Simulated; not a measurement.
Method: DFT PBE, scalar-relativistic, plane waves, PAW. Settings: cutoff 420 eV, Γ-centred meshes spaced at most about 0.3 Å⁻¹, and about 0.25 Å⁻¹ or finer for metals (2π included), Gaussian smearing. No spin polarisation.

Each guess is relaxed in cell and atoms at zero pressure, on a coarse mesh first where it starts far from rest and then on a converged one. The steps can't lower the symmetry of the start, but it can rise. Energies are static (0 K, no zero-point motion).

Two unrelaxed guesses for Hf2TiB2:

Guess 1.

Space group P6/mmm (No. 191). a = 3.814 Å, b = 3.814 Å, c = 3.757 Å, α = 90.00°, β = 90.00°, γ = 120.00°
```csv
atom,site,symmetry,x,y,z
Hf,2c,-6m2,0.3333,0.6667,0.0000
Ti,1a,6/mmm,0.0000,0.0000,0.0000
B,2d,-6m2,0.3333,0.6667,0.5000
```

Guess 2.

Space group P6/mmm (No. 191). a = 3.976 Å, b = 3.976 Å, c = 5.045 Å, α = 90.00°, β = 90.00°, γ = 120.00°
```json
{"atom": "Hf", "site": "2d", "symmetry": "-6m2", "x": "0.3333", "y": "0.6667", "z": "0.5000"}
{"atom": "Ti", "site": "1b", "symmetry": "6/mmm", "x": "0.0000", "y": "0.0000", "z": "0.5000"}
{"atom": "B", "site": "2c", "symmetry": "-6m2", "x": "0.3333", "y": "0.6667", "z": "0.0000"}
```

Problem. Which guess leads to the lower structure, and by how much?

Solution. Both fall into one structure. Guess 1: P6/mmm at 9.5 Å³/atom → P6/mmm at 20.0 Å³/atom; Guess 2: P6/mmm at 13.8 Å³/atom → P6/mmm at 20.0 Å³/atom. Conventional cell: a = 4.958 Å, c = 4.705 Å. Around Hf lie 2 B at 2.35 Å, 3 Hf at 2.86 Å and 3 Ti at 2.86 Å; around Ti lie 6 Hf at 2.86 Å; around B lie 2 Hf at 2.35 Å and 3 B at 2.86 Å.

```cif
data_structure
_symmetry_space_group_name_H-M 'P6/mmm'
_symmetry_Int_Tables_number 191
_cell_length_a 4.9578
_cell_length_b 4.9578
_cell_length_c 4.7048
_cell_angle_alpha 90.000
_cell_angle_beta 90.000
_cell_angle_gamma 120.000
_cell_volume 100.15
loop_
_atom_site_label
_atom_site_type_symbol
_atom_site_symmetry_multiplicity
_atom_site_Wyckoff_symbol
_atom_site_fract_x
_atom_site_fract_y
_atom_site_fract_z
_atom_site_occupancy
Hf1 Hf 2 c 0.33333 0.66667 0.00000 1
Ti1 Ti 1 a 0.00000 0.00000 0.00000 1
B1 B 2 d 0.33333 0.66667 0.50000 1
```

Ends held by symmetry can be saddle points. This end isn't the lowest form computed: that has space group P-3m1 (No. 164) and lies 1.86 eV/atom below it. Even the lowest of the cells shown lies +1.54 eV/atom against the elements. Spin–orbit coupling, which can matter for Hf, is left out. Some types were kept out of the candidates beforehand, so the set may lack a known form.
